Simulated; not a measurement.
## F started on a N site in zincblende AlN, 64 atoms, charge 0

All numbers come from an electronic-structure code (PAW, plane waves, no spin–orbit coupling) at the single k point (¼, ¼, ¼) without its symmetry partners. The atoms were relaxed with PBEsol in a fixed cell; other functionals are single points on those atoms unless said otherwise. The valence top and gap of the host come from its small cell on a dense mesh, with the band extrema sought between the mesh points, lined up by the mean potential, PBEsol gap 3.19 eV, HSE06 gap 4.55 eV.

Relaxed structure:

```cif
data_structure
_symmetry_space_group_name_H-M 'P 1'
_symmetry_Int_Tables_number 1
_cell_length_a 8.7554
_cell_length_b 8.7554
_cell_length_c 8.7554
_cell_angle_alpha 90.000
_cell_angle_beta 90.000
_cell_angle_gamma 90.000
_cell_volume 671.17
loop_
_atom_site_label
_atom_site_type_symbol
_atom_site_fract_x
_atom_site_fract_y
_atom_site_fract_z
_atom_site_occupancy
Al1 Al 0.00075 0.00052 0.00059 1
Al2 Al 0.00168 0.00225 0.49878 1
Al3 Al 0.00178 0.50258 0.00163 1
Al4 Al 0.99836 0.50340 0.50074 1
Al5 Al 0.49893 0.00225 0.00154 1
Al6 Al 0.49873 0.00311 0.49858 1
Al7 Al 0.50090 0.50339 0.99820 1
Al8 Al 0.48365 0.47923 0.48352 1
Al9 Al 0.24939 0.25252 0.99997 1
Al10 Al 0.24450 0.24839 0.49796 1
Al11 Al 0.25281 0.75135 0.99659 1
Al12 Al 0.24940 0.75303 0.50069 1
Al13 Al 0.75141 0.24887 0.00439 1
Al14 Al 0.75079 0.25039 0.49846 1
Al15 Al 0.74890 0.75301 0.00020 1
Al16 Al 0.74035 0.76692 0.50961 1
Al17 Al 0.24878 0.00039 0.24863 1
Al18 Al 0.24785 0.00235 0.75068 1
Al19 Al 0.24780 0.50252 0.24764 1
Al20 Al 0.25106 0.50316 0.74837 1
Al21 Al 0.75084 0.00235 0.24769 1
Al22 Al 0.75091 0.00308 0.75077 1
Al23 Al 0.74851 0.50317 0.25092 1
Al24 Al 0.76496 0.48122 0.76480 1
Al25 Al 0.00011 0.25252 0.24924 1
Al26 Al 0.00453 0.24888 0.75126 1
Al27 Al 0.99677 0.75135 0.25264 1
Al28 Al 0.00035 0.75301 0.74876 1
Al29 Al 0.49813 0.24840 0.24435 1
Al30 Al 0.49859 0.25039 0.75065 1
Al31 Al 0.50083 0.75303 0.24925 1
Al32 Al 0.50980 0.76693 0.74019 1
N1 N 0.12493 0.12735 0.12478 1
N2 N 0.12475 0.12583 0.62467 1
N3 N 0.12501 0.62868 0.12484 1
N4 N 0.12494 0.62741 0.62474 1
N5 N 0.62483 0.12583 0.12460 1
N6 N 0.62494 0.12825 0.62480 1
N7 N 0.62488 0.62741 0.12479 1
N8 N 0.37421 0.37897 0.12347 1
N9 N 0.36762 0.37051 0.62390 1
N10 N 0.37413 0.87585 0.12465 1
N11 N 0.36920 0.88302 0.62279 1
N12 N 0.87570 0.37892 0.12602 1
N13 N 0.88165 0.37125 0.62527 1
N14 N 0.87586 0.87594 0.12497 1
N15 N 0.88099 0.88298 0.62697 1
N16 N 0.37267 0.12776 0.37251 1
N17 N 0.37362 0.12678 0.87619 1
N18 N 0.37558 0.62618 0.37544 1
N19 N 0.38231 0.62991 0.86718 1
N20 N 0.87633 0.12677 0.37348 1
N21 N 0.87712 0.12786 0.87697 1
N22 N 0.86735 0.62991 0.38214 1
N23 N 0.87482 0.62644 0.87469 1
N24 N 0.12362 0.37897 0.37406 1
N25 N 0.12616 0.37892 0.87555 1
N26 N 0.12479 0.87585 0.37399 1
N27 N 0.12512 0.87594 0.87570 1
N28 N 0.62405 0.37054 0.36750 1
N29 N 0.62543 0.37124 0.88150 1
N30 N 0.62294 0.88302 0.36903 1
N31 N 0.62713 0.88299 0.88085 1
F1 F 0.62391 0.51766 0.62386 1
```

Chemical potentials μ are those of reference phases of the elements at zero temperature by the same functional (the usual solids, diamond for C, grey Sn, and the molecules H2, N2, O2, F2, Cl2, Br2 and S8).

| functional | E(defect) − E(host) − Σ nμ + q·E_VBM (eV) | monopole (eV) | alignment (eV) | formation energy at E_F = VBM (eV) | moment (μB) | wall time, shared host |
| --- | --- | --- | --- | --- | --- | --- |
| PBEsol | 1.81 | 0.00 | 0.00 | 1.81 | 0 (no spin) | 51 s on 7 threads of Neoverse-V2 (relaxation) |

Estimate the formation energy and moment that HSE06 gives on these atoms.

1.93 eV at E_F = VBM, moment 0 (no spin).

HSE06 one-electron levels near the gap (the ten most localised at most), from the host's valence top:

| level (eV) | spin | filling | atoms sharing it | element of the atom with most weight |
| --- | --- | --- | --- | --- |
| -0.28 | both | 2.00 | 31.1 | spread |
| -0.25 | both | 2.00 | 29.6 | spread |
| -0.19 | both | 2.00 | 34.7 | spread |
| -0.11 | both | 2.00 | 38.6 | spread |
| -0.07 | both | 2.00 | 35.8 | spread |
| 2.95 | both | 2.00 | 7.4 | Al |

All elements are taken at their own reference at once; growth conditions shift these energies, within the limits that competing phases set.

One k point and a cell of this size can leave errors of several tenths of an eV in such numbers.
